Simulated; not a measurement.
Theory: DFT PBE, scalar-relativistic, plane waves, PAW. All cells share a 420 eV cutoff and Γ-centred k meshes spaced at most about 0.3 Å⁻¹ (about 0.25 or finer for metals, 2π included). No spin polarisation.

These are static total energies at zero pressure.

Question: Order these relaxed structures of Lu2Si2O by energy, lowest first, with the energy over the lowest of them.
A.

```
CELL_PARAMETERS angstrom
-2.38894 2.38894 3.97032
2.38894 -2.38894 3.97032
2.38894 2.38894 -3.97032
ATOMIC_POSITIONS crystal
Lu 0.26848 0.26848 0.00000
Lu 0.73152 0.73152 0.00000
Si 0.50000 0.00000 0.50000
Si 0.00000 0.50000 0.50000
O 0.00000 0.00000 0.00000
```

B.

```
CELL_PARAMETERS angstrom
-2.83439 2.83439 3.27553
2.83439 -2.83439 3.27553
2.83439 2.83439 -3.27553
ATOMIC_POSITIONS crystal
Lu 0.75000 0.25000 0.50000
Lu 0.25000 0.75000 0.50000
Si 0.27665 0.27665 0.00000
Si 0.72335 0.72335 0.00000
O 0.00000 0.00000 0.00000
```

Answer: A (0 meV/atom), B (528 meV/atom). Forms: A I4/mmm; B I4/mmm. Counting Lu or Si atoms around O (for each partner element, those within 1.25 times its shortest distance or 1.15 times the sum of covalent radii, where it is the nearest in units of that sum or under 1.3; a plus sign parts groups by distance over the sum of covalent radii): A has O 2; B has O 2+8. Both come from invented guesses. The lowest form computed isn't among them: it has space group P3m1 (No. 156), 21.6 Å³/atom and lies 187 meV/atom below the best shown.

Cells relaxed within their symmetry can be saddle points. Some candidate types were left out of the draw beforehand, so a known form may be missing.
